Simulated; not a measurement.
The calculation used DFT PBE, scalar-relativistic, plane waves, PAW. All cells share a 420 eV cutoff and Γ-centred k meshes spaced at most about 0.3 Å⁻¹ (about 0.25 or finer for metals, 2π included). No spin polarisation.

Each guess is relaxed in cell and atoms at zero pressure, on a coarse mesh first where it starts far from rest and then on a converged one. The steps can't lower the symmetry of the start, but it can rise. Energies are static (0 K, no zero-point motion).

Two unrelaxed guesses for Si2I:

A.

```
Si I
1.0
     5.01410    0.00000    0.00000
    -2.50705    4.34234    0.00000
     0.00000    0.00000    3.56052
Si I
2 1
Cartesian
  0.0000 2.8949 1.7803
  2.5071 1.4474 1.7803
  0.0000 0.0000 0.0000
```

B.

```
Si I
1.0
     3.83925    0.00000    0.00000
    -1.91962    3.32489    0.00000
     0.00000    0.00000    6.18722
Si I
2 1
Direct
  0.33333 0.66667 0.24920
  0.66667 0.33333 0.75080
  0.00000 0.00000 0.00000
```

Question: Where do they end, and which end is lower?

Answer: B ends lower, by 75 meV/atom. A: P6/mmm at 25.8 Å³/atom → P6/mmm (AlB2 type) at 24.7 Å³/atom; B: P-3m1 at 26.3 Å³/atom → P-3m1 at 23.8 Å³/atom. Counting I atoms around Si (those within 1.25 times the shortest such distance or 1.15 times the sum of covalent radii, 1.27 where that leaves under three; a plus sign parts nearer from farther groups; the shortest distance is added where it exceeds 1.18 times the sum of covalent radii), the end of A has Si 6 from 3.5 Å and the end of B has Si 3+3 from 3.2 Å. The end of A and the end of B both hold Si–Si nets. End of A. Conventional cell: a = 4.036 Å, c = 5.243 Å. Around Si lie 3 Si at 2.33 Å and 6 I at 3.51 Å; I is surrounded by 12 Si at 3.51 Å (long against the sum of covalent radii). End of B. Conventional cell: a = 3.935 Å, c = 5.332 Å. Around Si lie 3 Si at 2.39 Å and 3 I at 3.23 Å; around I lie 6 Si at 3.23 Å.

Ends held by symmetry can be saddle points. Neither end is the lowest form computed: that has space group P4/nmm (No. 129) and lies 42 meV/atom below the better end. Even the lowest of the cells shown lies +0.35 eV/atom against the elements. Weakly bound directions are ill-defined at this level, which has no dispersion term (P6/mmm), and this can change margins and order among such cells. These runs have no spin–orbit coupling, which can matter for I. In P-3m1, P6/mmm an odd number of electrons in the primitive cell allows no gap without spin; a larger cell or a magnetic state could open one. Some structure types and database cells were kept out of the candidates from the start, so a known form may be missing.
